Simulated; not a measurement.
**EuCuO2 (NaFeO2 type): zero-pressure volume and bulk modulus with LDA**

One table from this session's results is given with a row withheld; the runs are named, their logs left out.

Computed with an electronic-structure code (DFT LDA with U = 6 eV on Eu 4f, scalar-relativistic, plane waves, PAW, unless a step's input says otherwise).

7 further runs of the same task are left out: 2 that didn't finish, 5 set aside as unsound or not needed.

## The system as given

Symmetry: R-3m, No. 166, trigonal system. The conventional cell has a = 3.675 Å, b = 3.675 Å, c = 16.655 Å, α = 90.00°, β = 90.00°, γ = 120.00°. Around Cu (site symmetry -3m) lie 6 O at 2.65 Å. Around Eu (site symmetry -3m) lie 6 O at 2.43 Å. Around O (site symmetry 3m) lie 3 Eu at 2.43 Å and 3 Cu at 2.65 Å.

Structure file:

```cif
data_structure
_symmetry_space_group_name_H-M 'R-3m:H'
_symmetry_Int_Tables_number 166
_cell_length_a 3.6749
_cell_length_b 3.6749
_cell_length_c 16.6554
_cell_angle_alpha 90.000
_cell_angle_beta 90.000
_cell_angle_gamma 120.000
_cell_volume 194.79
loop_
_atom_site_label
_atom_site_type_symbol
_atom_site_symmetry_multiplicity
_atom_site_Wyckoff_symbol
_atom_site_fract_x
_atom_site_fract_y
_atom_site_fract_z
_atom_site_occupancy
Cu1 Cu 3 b 0.66667 0.33333 0.83333 1
Eu1 Eu 3 a 0.00000 0.00000 0.00000 1
O1 O 6 c 0.33333 0.66667 0.92882 1
```

At PBE+U (U_eff = 6 eV on Eu 4f), an earlier run found -12.18 GPa for this cell of 16.233 Å³/atom (8×8×8 mesh), mesh gap 0.21 eV, moments in the atoms' spheres Cu -0.08; Eu 6.04; O -0.08 μB. The cell is stretched at this level.

The first run:

Input file input.yaml:

```yaml
crystal:
  lattice:
    - [1.8374526263, 1.0608537684, 5.5517919132]
    - [-1.8374526263, 1.0608537684, 5.5517919132]
    - [0.0, -2.1217075368, 5.5517919132]
  atoms:
    - { symbol: Cu, position: [0.5, 0.5, 0.5] }
    - { symbol: Eu, position: [0.0, 0.0, 0.0], spin: 6.64 }
    - { symbol: O, position: [0.2621485678, 0.2621485678, 0.2621485678] }
    - { symbol: O, position: [0.7378514322, 0.7378514322, 0.7378514322] }
basis:
  ecutwfc: 420
  ecutrho_ratio: 4
kpoints:
  mp_grid: { grid: [8, 8, 8] }
hamiltonian:
  xc: lda
  hubbard: { sites: [{ species: Eu, l: f, u_eff: 6.0 }] }
scf:
  occupations: { method: gaussian, width: 0.05 }
  lower_state_search: "off"
output:
  forces: true
  stress: true
  eigenvalues: true
  populations: true
magnetization:
  spin_polarized: true
relax:
  f_tol: 0.02
  max_steps: 40
  cell: { stress_tol: 0.2, fix: [volume] }
checkpoint:
  read: start.run
  write: ck
  compress: false
  write_wavefunctions: false
  write_every: 100000
```

start.run holds the state of a PBE+U run on this cell.

The run is started by

```bash
$ dft run input.yaml --threads 4 --pin off --max-ram 6144MiB --backend cpu --events-out ev --progress --plain --runs-dir out
```

Among the steps run: At the given cell; Stepping to 14.610 Å³/atom; Stepping to 13.149 Å³/atom; Stepping to 11.834 Å³/atom; Stepping to 11.842 Å³/atom; Stepping to 11.837 Å³/atom; Volume × 0.98 of the new zero; Volume × 1.02 of the new zero; Volume × 0.96 of the new zero; Volume × 1.04 of the new zero.

One table of the session follows, with a row left open; its other results are not shown here.

It belongs to the step «Energy and pressure against volume». 

```
volume (Å³/atom)  energy (meV/atom)  pressure (GPa)
          11.363               8.03            5.78
          11.600                  ?               ?
          11.837               0.00           -0.10
          12.073               2.05           -2.66
          12.310               7.60           -4.89
```

Q: Estimate the row for volume (Å³/atom) = 11.600 from the others.

Worked estimate for «energy (meV/atom)». A straight line through the neighbours (11.363, 8.03) and (11.837, 0.00) gives 8.03 + (0.00 − 8.03) × (11.600 − 11.363) / (11.837 − 11.363) = 4.01; a parabola fitted to 3 rows on both sides gives 1.99.

The run gave: energy (meV/atom): 1.85; pressure (GPa): 2.69. In «energy (meV/atom)» the line misses by +2.16 and the parabola by +0.14.

Caveats from the session: Warnings in the runs' records: filled band counts differ across k points.

Wall-clock times with 4 atoms in the input, where recorded: LDA+U fixed-volume relaxation (10 runs), 11 to 36 s each; PBE+U fixed-volume relaxation, 35 s. They ran on 4 threads of Arm Neoverse V2. The times give a sense of scale, and aren't a controlled comparison. The hosts were shared with other jobs. The program was a development build.
